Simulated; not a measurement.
All numbers below come from DFT PBE, scalar-relativistic, plane waves, PAW. Settings: cutoff 420 eV, Γ-centred meshes spaced at most about 0.3 Å⁻¹, and about 0.25 Å⁻¹ or finer for metals (2π included), Gaussian smearing. No spin polarisation.

Each guess is relaxed in cell and atoms at zero pressure, on a coarse mesh first where it starts far from rest and then on a converged one. The steps can't lower the symmetry of the start, but it can rise. Energies are static (0 K, no zero-point motion).

Two unrelaxed guesses for ScAl3P2:

A.

```
CELL_PARAMETERS angstrom
5.31270 0.00000 0.00000
0.00000 5.31270 0.00000
0.00000 0.00000 3.96063
ATOMIC_POSITIONS crystal
Sc 0.00000 0.00000 0.00000
Al 0.00000 0.50000 0.00000
Al 0.50000 0.00000 0.00000
Al 0.50000 0.50000 0.00000
P 0.00000 0.50000 0.50000
P 0.50000 0.00000 0.50000
```

B.

```
CELL_PARAMETERS angstrom
3.79331 0.00000 0.00000
0.00000 3.79331 0.00000
0.00000 0.00000 6.30993
ATOMIC_POSITIONS crystal
Sc 0.50000 0.50000 0.00000
Al 0.00000 0.00000 0.00000
Al 0.50000 0.00000 0.67563
Al 0.00000 0.50000 0.32437
P 0.50000 0.00000 0.26714
P 0.00000 0.50000 0.73286
```

Problem. Which guess leads to the lower structure, and by how much?

Solution. B ends lower, by 0.90 eV/atom. A: P4/mmm at 18.6 Å³/atom → P4/mmm at 23.1 Å³/atom; B: P-4m2 at 15.1 Å³/atom → P-4m2 at 16.6 Å³/atom. Counting P atoms around Al and Sc (those within 1.25 times the shortest such distance or 1.15 times the sum of covalent radii, 1.27 where that leaves under three; the shortest distance is added where it exceeds 1.18 times the sum of covalent radii; a slash parts the counts of unlike sites), the end of A has Sc 8 from 3.6 Å, Al 2/8 from 3.6 Å and the end of B has Sc 4, Al 4 from 2.8 Å/1+4. End of A. Conventional cell: a = 5.519 Å, c = 4.544 Å. Around Sc lie 4 Al at 2.76 Å; Al on a site of symmetry mmm has 2 P at 2.27 Å, 2 Al at 2.76 Å and 2 Sc at 2.76 Å; around P lie 2 Al at 2.27 Å; 1 more site not described. End of B. Conventional cell: a = 3.867 Å, c = 6.656 Å. Around Sc lie 4 Al at 2.73 Å, 4 P at 2.81 Å and 4 Al at 2.93 Å; around Al on a site of symmetry -4m2 lie 4 Sc at 2.73 Å, 4 P at 2.81 Å and 4 Al at 2.93 Å; P is surrounded by 1 Al at 2.41 Å, 6 Al at 2.74–2.81 Å and 2 Sc at 2.81 Å; 1 more site not described.

Ends held by symmetry can be saddle points.
